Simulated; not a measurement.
Migration barriers of interstitials in zincblende crystals

Calculated with an electronic-structure code (density functional theory, PAW, plane waves); no spin–orbit coupling unless a column names it. Nudged elastic band with a climbing image, PBEsol, fixed supercells of 65 atoms, the single k point (¼, ¼, ¼) without its symmetry partners, no charge corrections. The last column is HSE06 on the PBEsol first end and highest image.

```csv
crystal,atom that jumps,cell charge,moment (μB),jump of the moving atom (Å),barrier forward (eV),barrier back (eV),HSE06 forward (eV)
AlP,Au,+1,0 (no spin),3.83,0.42,0.42,0.42
BeTe,Be,+2,0 (no spin),2.39,0.18,0.21,0.07
GaAs,Li,+1,0 (no spin),2.45,?,?,–
InP,K,+1,0 (no spin),2.55,1.21,1.07,1.33
InP,Na,+1,0 (no spin),2.54,0.71,0.86,0.76
SiGe,Mg,+2,0 (no spin),2.43,0.91,0.92,0.97
SiGe,Na,+1,0 (no spin),2.41,1.03,1.02,1.11
ZnSe,Ag,+1,0 (no spin),2.47,0.24,0.38,0.28
ZnSe,Au,+1,0 (no spin),3.23,0.23,0.05,0.04
ZnSe,Li,+1,0 (no spin),2.45,0.45,0.36,0.50
```

**Question.** Estimate the barrier for the jump of Li in GaAs (interstitial, charge +1).

**Answer.** The run gave 0.50 eV forward and 0.41 eV back.

**Question.** With an assumed attempt frequency of 10¹³ per second, and taking the larger of each row's two barriers, how often does the easiest jump occur at 300 K and at 1000 K?

**Answer.** Be in BeTe (q = +2), 0.21 eV: 10¹³·exp(−0.21/0.02585) ≈ 3e+09 and 10¹³·exp(−0.21/0.08617) ≈ 9e+11 per second.

Each band follows one chosen jump, which needn't be the easiest path; unequal barriers mean that the two ends are different sites or relaxed differently. The one k point singles out an axis, so ends can be distorted along it. These are migration barriers alone; diffusion also needs the defect to form.

For the alkali and alkaline-earth ions, the barriers largely follow how tightly the ion fits the bottleneck between interstitial cages. In InP the forward barrier rises from 0.71 eV for Na to 1.21 eV for K, whose filled shell is larger and meets more Pauli repulsion. Na is also harder to move in the tighter SiGe lattice, where the smaller Mg ion passes somewhat more easily, and Li has similar barriers in GaAs and ZnSe, which are nearly equal in lattice constant. Ag in ZnSe breaks the size rule: though much larger than Li, it has a lower forward barrier and a nearly equal one back. Its polarizable d shell, which can mix with s states and bond to the neighbours, probably offsets the repulsion at the bottleneck.

Be in BeTe and Au in ZnSe are too close, at 0.21 and 0.23 eV, to settle which jumps faster. HSE06 lowers the forward barriers of both markedly, so the quoted rates are better read as a sign of very fast hopping than as predicted frequencies.

Time and hardware: 10 timed runs behind this (PBEsol path search; inputs of 65 atoms) took 18 to 90 s of wall time each (median 35 s), on one NVIDIA GB200 or GB300 or H100 GPU, with 4 to 8 threads of AMD EPYC 7R13 or Arm Neoverse V2. Launch command of the longest: `dft run in.yaml --threads 8 --pin off --max-ram 118750MiB --runs-dir r --events-out ev --progress --plain --backend cuda --devices 0, --max-vram 170GiB`. The hosts were shared, so the times are rough. The program was a development build.
